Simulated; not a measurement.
The cell below belongs to a search over invented structures; it isn't taken from experiment.

Input and command of a plane-wave DFT calculation:

```yaml
crystal:
  lattice:
    - [4.7863950053, 0.0, 0.0]
    - [0.0, 6.0070472169, 0.0]
    - [0.0, 0.0, 5.1101842021]
  atoms:
    - { symbol: Ti, position: [0.759124374, 0.1253699784, 0.4169206275], spin: 1.0 }
    - { symbol: Ti, position: [0.240875626, 0.1253699784, 0.0830793725], spin: 1.0 }
    - { symbol: Ti, position: [0.759124374, 0.8746300216, 0.9169206275], spin: 1.0 }
    - { symbol: Ti, position: [0.240875626, 0.8746300216, 0.5830793725], spin: 1.0 }
    - { symbol: Ti, position: [0.259124374, 0.3746300216, 0.5830793725], spin: 1.0 }
    - { symbol: Ti, position: [0.740875626, 0.3746300216, 0.9169206275], spin: 1.0 }
    - { symbol: Ti, position: [0.740875626, 0.6253699784, 0.4169206275], spin: 1.0 }
    - { symbol: Ti, position: [0.259124374, 0.6253699784, 0.0830793725], spin: 1.0 }
    - { symbol: O, position: [0.5, 0.1199362226, 0.75] }
    - { symbol: O, position: [0.5, 0.8800637774, 0.25] }
    - { symbol: O, position: [0.0, 0.3800637774, 0.25] }
    - { symbol: O, position: [0.0, 0.6199362226, 0.75] }
basis:
  ecutwfc: 420
kpoints:
  mp_grid: { grid: [4, 4, 4] }
hamiltonian:
  xc: pbe
scf:
  occupations: { method: gaussian, width: 0.1 }
  lower_state_search: "off"
output:
  forces: true
  stress: true
  eigenvalues: true
  populations: true
magnetization:
  spin_polarized: true
```

```bash
dft run input.yaml --threads 1 --pin off --max-ram 2560MiB --backend cpu --events-out ev --progress --plain --runs-dir out
```

Processor: Arm Neoverse V2, 1 thread, on a host shared with other jobs.

Problem. Estimate time, memory and problem size.

Solution. About 92 s, peak memory 0.71 GiB. It solves 77 bands at 27 k points (after reduction by symmetry) with about 2887 plane waves, in 15 SCF iterations.
